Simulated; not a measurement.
Consider a crystal of CdO in space group I-43m (No. 217), with Cd on 8c; O on 8c. The cell of CdO is invented: 4-connected net, two elements alternating.

Theory: DFT PBE, scalar-relativistic, plane waves, PAW. Cutoff 420 eV, Γ-centred mesh, Gaussian smearing, no spin polarisation.

The zero of energy is the elements' standard structures at the same level (O₂ as a molecule); no fitted shifts are applied.

**Question.** Predict the relaxed structure.

**Answer.**

Space group I-43m (No. 217). a = 6.957 Å, b = 6.957 Å, c = 6.957 Å, α = 90.00°, β = 90.00°, γ = 90.00°
```json
{"atom": "Cd", "site": "8c", "symmetry": ".3m", "x": "0.1678", "y": "0.1678", "z": "0.1678"}
{"atom": "O", "site": "8c", "symmetry": ".3m", "x": "0.3424", "y": "0.3424", "z": "0.3424"}
```

Cd has 1 O at 2.10 Å and 3 O at 2.27 Å; O is surrounded by 1 Cd at 2.10 Å and 3 Cd at 2.27 Å. Another local minimum with the same sites may exist.

**Question.** And its energy and gap?

**Answer.** The formation energy is −0.922 eV/atom and the gap on the 8×8×8 mesh of the 8-atom cell is 0.51 eV. A negative formation energy is needed for stability but isn't enough: competing phases decide.

The last run used Gaussian smearing of 0.02 eV. Kohn–Sham gaps at this level usually fall short of measured ones. A structure relaxed within its symmetry needn't be a true minimum.

Wall times with 8 atoms in the input, where recorded: PBE single point, 2.3 s; PBE cell relaxation (2 runs), 25 to 26 s each. They ran on one thread of Intel Xeon 6975P-C (Granite Rapids). The times give a sense of scale, and aren't a controlled comparison. The hosts were shared, and the program was a development build.
